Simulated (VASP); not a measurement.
The system is NdN.

```xyz
2
Lattice="3.3863 0.0000 0.0000 -1.6931 2.9326 0.0000 0.0000 0.0000 3.3048" Properties=species:S:1:pos:R:3 pbc="T T T"
Nd    0.0000    0.0000    0.0000
N     1.6931    0.9775    1.6524
```

The cell comes from a database or a generator and needn't be the stable form of this composition.

Base run:

| Item | Value |
| --- | --- |
| Program | VASP 6.6.1 |
| Functional | r2SCAN |
| Potentials or basis | VASP PAW PBE potentials, release 64 (Nd, N) |
| Cutoff | 520 eV |
| k mesh | 6 × 6 × 6 |
| Occupations | gaussian, width 0.05 eV |
| Spin | collinear spin, ferromagnetic start |
| Starting moments | [3.0, 0.0] μB |
| Hubbard terms | Nd f U = 5 eV |

Its results: band gap on the k mesh none (metal or under the smearing width); pressure 0.4 GPa; net moment -3.01 μB per cell; site moments Nd -2.73; N +0.08 μB.

Question: The run is repeated on the same cell with these changes: functional from r2SCAN to PBEsol; further incar settings from ALGO = Normal; EDIFF = 1e-06 to ALGO = Normal; EDIFF = 1e-07; NBANDS = 20. What comes out?

Answer: Band gap on the k mesh none (metal or under the smearing width); pressure -4.9 GPa; net moment 3.03 μB per cell; site moments Nd +2.96; N -0.17 μB.

Caveats: the magnetic or orbital state may not be the lowest; the PAW data sets were made with another functional, which shifts forces and pressure a little; spin-orbit coupling is left out, which moves the levels of the heavy elements.

Wall time of the runs with 2 atoms in the input: r2SCAN+U single point, 4.7 min on one MPI rank of Intel Xeon Platinum 8488C (Sapphire Rapids); PBEsol+U single point, 6 min on one MPI rank of AMD EPYC 7R43 (Zen 3). Launch command: `mpirun -np 1 vasp_std > vasp.out`. This isn't a like-for-like benchmark. The hosts were shared, so the times are rough.
